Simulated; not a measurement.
Level of theory: DFT PBE, scalar-relativistic, plane waves, PAW. All cells share a 420 eV cutoff and Γ-centred k meshes spaced at most about 0.3 Å⁻¹ (about 0.25 or finer for metals, 2π included). No spin polarisation.

Temperature and zero-point effects are left out.

Two forms of Zn4SnN were relaxed alike.

A.

```yaml
crystal:
  lattice:
    - [2.76806, -6.19937, 0.00000]
    - [2.76806, 6.19937, 0.00000]
    - [0.00000, 0.00000, 3.00974]
  atoms:
    - { symbol: Zn, position: [0.38832, 0.61168, 0.00000] }
    - { symbol: Zn, position: [0.61168, 0.38832, 0.00000] }
    - { symbol: Zn, position: [0.50000, 0.00000, 0.50000] }
    - { symbol: Zn, position: [0.00000, 0.50000, 0.50000] }
    - { symbol: Sn, position: [0.00000, 0.00000, 0.00000] }
    - { symbol: N, position: [0.50000, 0.50000, 0.50000] }
```

B.

```yaml
crystal:
  lattice:
    - [-3.58875, 3.58875, 2.40938]
    - [3.58875, -3.58875, 2.40938]
    - [3.58875, 3.58875, -2.40938]
  atoms:
    - { symbol: Zn, position: [0.50000, 0.50000, 0.50000] }
    - { symbol: Zn, position: [0.00000, 0.00000, 0.50000] }
    - { symbol: Zn, position: [0.50000, 0.00000, 0.00000] }
    - { symbol: Zn, position: [0.00000, 0.50000, 0.00000] }
    - { symbol: Sn, position: [0.00000, 0.00000, 0.00000] }
    - { symbol: N, position: [0.50000, 0.50000, 0.00000] }
```

Question: Which form is favoured at zero pressure, and by what margin per atom?

Answer: A is lower, by 0.36 eV/atom. A has space group Cmmm (No. 65), 17.2 Å³/atom and no gap on its mesh; B has space group I4/mmm (No. 139), 20.7 Å³/atom and no gap. Counting Sn or Zn atoms around N (for each partner element, those within 1.25 times its shortest distance or 1.15 times the sum of covalent radii, where it is the nearest in units of that sum or under 1.3), A has N 4 and B has N 2. The denser one is the lower, and pressure would at first widen the difference. Even the lower one lies +0.39 eV/atom against the reference forms of the elements (uncorrected), so neither is stable at this level. Both come from invented guesses. The lowest form computed isn't among them: it has space group P4/mmm (No. 123), 17.4 Å³/atom and lies 6 meV/atom below the best shown.

Cells relaxed within their symmetry can be saddle points. Some candidate types were left out of the draw beforehand, so a known form may be missing.
